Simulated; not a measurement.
# Competing defect configurations in wurtzite GaN, charge +1

Calculated with an electronic-structure code (density functional theory, PAW, plane waves); no spin–orbit coupling unless a column names it. Supercell Ga48N48H, charge +1, a = 9.548 Å, b = 11.025 Å, c = 10.371 Å, α = 90.00°, β = 90.00°, γ = 90.00°, the single k point (¼, ¼, ¼) without its symmetry partners. All starts hold the same atoms, so total energies compare directly. Each was relaxed with PBEsol in a fixed cell.

Starts (places in fractions of the cell):
- start 1: H started midway between two neighbours at (0.500, 0.500, 0.469)
- start 2: H started in the widest void at (0.667, 0.500, 0.594)

Which start is likely to end lowest, and by about how much?

All starts ended in one structure, by their energies and neighbours.

```
  start  PBEsol energy above the lowest (eV)  moment (μB; PBEsol)       nearest atoms at the end (Å)
start 1                                 0.00          0 (no spin)  N 1.05, Ga 2.04, Ga 2.06, Ga 2.12
start 2                                 0.00          0 (no spin)  N 1.05, Ga 2.04, Ga 2.06, Ga 2.12
```

In start 1 an atom moved over 1.2 Å, so the end is another structure than the start's name says.

Nearest atoms count from the first placed atom, else from the first vacant site. Each end is a point of small forces, not tested as a minimum, and a lower structure may exist that no start reached.

Time and hardware: 3 timed runs behind this (inputs of 97 atoms) needed 10 to 36 s of wall time each, on one NVIDIA GB200 GPU, with 8 threads of Arm Neoverse V2. Launch command: `dft run in.yaml --threads 8 --pin off --max-ram 118750MiB --runs-dir r --events-out ev --progress --plain --backend cuda --devices 0, --max-vram 170GiB`. The hosts were shared, and the program was a development build.
